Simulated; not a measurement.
Input

```yaml
crystal:
  lattice:
    - [2.709473006, 0.0, 0.0]
    - [0.0, 2.709473006, 0.0]
    - [0.0, 0.0, 2.709473006]
  atoms:
    - { symbol: Nb, position: [0.0, 0.0, 0.0] }
hamiltonian:
  xc: r2scan
  pseudopotentials:
    kind: paw
    paw:
      Nb: "pseudopotentials/Nb.paw"
basis:
  ecutwfc: 500
  fft_grid_basis: typed
kpoints:
  mp_grid: { grid: [19, 19, 19], shift: [0, 0, 0] }
magnetization:
  spin_polarized: false
scf:
  occupations: { method: fermi_dirac, width: 0.1 }
```

Terminal output

```
Engine: dft, x86_64-unknown-linux-gnu
Pseudopotentials: kind: paw
Pseudopotential: Nb, paw, valence charge 13, recommended cutoff 500 eV (meta_gga) 
Functional definition: r2SCAN
  parameter k0 = 0.174
  parameter k1 = 0.065
  parameter a1 = 4.9479
  exchange = r2scan_x(k0 = k0, k1 = k1, a1 = a1)
  correlation = r2scan_c
Crystal: 1 atoms, lattice volume = 19.891 Å³
Basis set: ecut = 500 eV, 485 PW (Γ), exchange–correlation on 80×80×80 points (64 copies of the dense FFT grid, shifted against one another)
Bands: 11, of which v1, the nominal top of the filled ones, is band 7 counted from 1 (6 counted from 0)
Symmetry: 48 space group operations
Space group: Pm-3m (ITA 221), of the structure as read, at distance tolerance 2.7e-5 Å
k-points: 220 of 6859
Non-local potential: Nb, projectors of the file, l = 0: 3, l = 1: 2, l = 2: 2, l = 3: 1
PAW form: soft (Blöchl's): semilocal exchange-correlation on the pseudo side does not see the compensation charge
PAW frozen core: Nb, regenerated for the run's functional (the file was generated under x = pbe(κ = 0.804, μ = 0.2195149727645171), c = pbe(β = 0.06672455060314922))
PAW one-centre angular grid: Nb, 590 points (default); XC on 160 Gauss nodes
Initial density: superposition of atomic densities (neutral atoms: chi_scale 0, normalization atom), corrected by the library's trained network
Initial wavefunctions: pseudopotential atomic-orbital guess
Functional: x = r2scan, c = r2scan; τ floored in thin density (d = 2e-4 eV/Å³)
SCF iter   1: F=—  HF=-4562.626062 eV  |F-HF|=—  |Δ(HF+E_count)|=         —  Δρ=9.25e-3  dr2=7.32e-3  dr2_τ=1.10e-2  ethr=1.77e-3  ⟨swp⟩=5.2  Hψ=15034  notcnv=0
SCF iter   2: F=—  HF=-4562.629827 eV  |F-HF|=—  |Δ(HF+E_count)|=   3.77e-3  Δρ=5.51e-3  dr2=2.20e-3  dr2_τ=1.87e-4  ethr=5.63e-5  ⟨swp⟩=2.1  Hψ=5235  notcnv=0
SCF iter   3: F=—  HF=-4562.630653 eV  |F-HF|=—  |Δ(HF+E_count)|=   8.26e-4  Δρ=5.03e-4  dr2=4.21e-5  dr2_τ=9.28e-6  ethr=1.69e-5  ⟨swp⟩=3.0  Hψ=3941  notcnv=0
SCF iter   4: F=—  HF=-4562.630673 eV  |F-HF|=—  |Δ(HF+E_count)|=   1.96e-5  Δρ=1.24e-4  dr2=2.47e-6  dr2_τ=5.30e-7  ethr=3.23e-7  ⟨swp⟩=2.1  Hψ=3709  notcnv=0
iter 5 did not close the SCF: its close was put off for the readings that it lacked (scf_convergence_deferred on its scf_iter line)
SCF iter   5: F=-4562.630673 eV  HF=-4562.630673 eV  |F-HF|=1.03e-7  |Δ(HF+E_count)|=   2.17e-7  Δρ=3.27e-5  dr2=8.93e-8  dr2_τ=1.25e-8  ethr=1.90e-8  ⟨swp⟩=2.4  Hψ=3718  notcnv=0
SCF iter   6: F=-4562.630673 eV  HF=-4562.630673 eV  |F-HF|=3.41e-9  |Δ(HF+E_count)|=   1.35e-7  Δρ=5.16e-6  dr2=2.11e-9  dr2_τ=1.66e-10  ethr=6.87e-10  ⟨swp⟩=1.0  Hψ=7140  notcnv=0
SCF 1 converged in 6 iterations: F = -4562.630673 eV  dr2 = 2.11e-9
SCF converged after 6 iterations
Free energy (F): -4562.630673 eV
Harris-Foulkes:  -4562.630673 eV  (|F-HF|=3.41e-9)
Internal energy: -4562.589518 eV  (E = F + TS)
E sigma→0 (E₀):  -4562.610095 eV
Entropy (-TS):   -0.041155 eV (-41.155 meV/atom)
Fermi energy:    15.912032 eV
--- Per-component energies (eV) ---
  E_band       = -104.567033
  E_kinetic    = 394.279745
  E_local      = -797.943510  (includes V_loc(G=0)·N_el)
  E_nonlocal   = 121.430303
  E_hartree    = 253.867252
  E_xc         = -169.007354
  E_vxc        = -235.929901  (∫ρ·V_xc dr)
  E_paw        = -3090.850076  (= ΣΔE_a)
  E_vpaw       = -109.111321  (= ΣTr[D̂ρ^β])
  E_aug_tail   = 0.000004  (compensation charges beyond the density's cutoff)
  E_vtau       = 14.973344  (kinetic-family band-sum trace: ∫τ·v_τ [+ j·A + Jᵃ·Aᵃ] dr)
  E_ewald      = -1274.173453
  E_core_change = -0.192431  (= ΣΔE_core)
  E_smearing   = -0.041155  (= −TS)
  E_closure    = 0.000000  (closes the sum)
  Σ components = -4562.630673   (vs F -4562.630673, Δ=0.00e0)
```

Launched by

```sh
dft run input.yaml --threads 1 --pin off --max-ram 3584MiB --backend cpu --events-out ev --progress --plain --runs-dir out
```

On 1 thread of Intel(R) Xeon(R) Platinum 8259CL CPU @ 2.50GHz (Skylake/Cascade Lake) (shared host) this took about 7.2 s of wall time and 7 s of CPU time.
